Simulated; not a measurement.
# Formation energy of TiAs2 in the CdI2-type structure

The computed numbers are results of PBE, scalar-relativistic (no spin polarisation) in a plane-wave PAW code at 420 eV, 12×12×6 k-mesh, Gaussian smearing of 0.05 eV. The datasets are the program's generated set soft_2.

The start was a prototype's sites filled with these elements, not a measured cell.

It takes space group P-3m1 (No. 164, trigonal). The conventional cell has a = 3.200 Å, b = 3.200 Å, c = 6.107 Å, α = 90.00°, β = 90.00°, γ = 120.00°. Ti (site symmetry -3m) is surrounded by 6 As at 2.62 Å. Around As (site symmetry 3m) lie 3 Ti at 2.62 Å. (Neighbours are counted to 15 % beyond the shortest distance.)

The elements were computed in their standard states with the same datasets, cutoff and functional. Total energies depend on the potentials used, so only differences within one code and one set of settings carry meaning.

Energy of the relaxed cell (3 atoms, smearing extrapolated to zero): -12212.759 eV. Elements, in eV/atom: Ti -2499.667, As -4856.136.

Task: What is the formation energy?

Result: [-12212.759 − (1 × -2499.667 + 2 × -4856.136)] / 3 = -0.27 eV/atom, or -26 kJ per mole of atoms.

The value is for 0 K, without zero-point energy. A negative value shows stability against the elements alone, not against other compounds or structures.

Cost: the PBE single point behind this (3 atoms in its input) took 25 s on 2 threads of Arm Neoverse V1, with a peak memory of 0.55 GiB. Command: `dft run input.yaml --threads 2 --pin off --max-ram 2662MiB --backend cpu --events-out ev --progress --plain --runs-dir out`. The host was shared, and the program was a development build.
